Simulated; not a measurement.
# antifluorite-structured Ra2Ge

Level of theory: DFT, PBE, scalar-relativistic, no spin polarisation; plane waves to 600 eV with PAW datasets, Γ-centred 8×8×8 mesh, 0.05 eV Gaussian smearing; PAW files: the program's generated set soft_2.

```yaml
crystal:
  lattice:
    - [0.00000, 4.13656, 4.13656]
    - [4.13656, 0.00000, 4.13656]
    - [4.13656, 4.13656, 0.00000]
  atoms:
    - { symbol: Ra, position: [0.25000, 0.25000, 0.25000] }
    - { symbol: Ra, position: [0.75000, 0.75000, 0.75000] }
    - { symbol: Ge, position: [0.00000, 0.00000, 0.00000] }
```

This is a trial structure made by placing the elements on a prototype's sites, so it needn't be the stable form.

The geometry was relaxed with PBE and stays fixed; the gap of the first row includes a band path, the others are on their meshes. A negative pressure means that the level wants a smaller cell.

```tsv
level	k-mesh	gap (eV)	P (GPa)	rough cost (core-min)
PBE	8×8×8	metal	0.0	–
r²SCAN	8×8×8	metal	-0.1	0.29
PBE with spin–orbit coupling	8×8×8	metal	-0.1	1.1
PBEsol	8×8×8	metal	-1.2	0.2
```

Task: Give the gap and the pressure for LDA (8×8×8).

Result: Gap zero (metallic), pressure -2.0 GPa; cost about 11 core-seconds.

**Why the levels differ.**

To first order a pressure P at this geometry moves the equilibrium volume by ΔV/V ≈ P/B0, with B0 = 17.9 GPa from PBE's equation of state: PBE with spin–orbit coupling −0.13/17.9 = −0.7 %, about 46.9 Å³/atom; r²SCAN −0.13/17.9 = −0.7 %, about 46.8 Å³/atom; PBEsol −1.24/17.9 = −6.9 %, about 43.9 Å³/atom; LDA −2.00/17.9 = −11.2 %, about 41.9 Å³/atom (from 47.19). These are estimates, not relaxations, and those over 6 % overshoot where the cell shrinks, since it stiffens.

The pressures rise from LDA over PBEsol to PBE. The gradient terms favour an uneven density and so weaken the binding; PBEsol's are smaller than PBE's, and LDA has none.

Pressures are a third of the stress tensor's trace; costs are rough, on shared cores.

Hardware used for the timed runs behind this: 2 threads of AMD EPYC 7R43 (Zen 3). The hosts were shared, and the program was a development build.
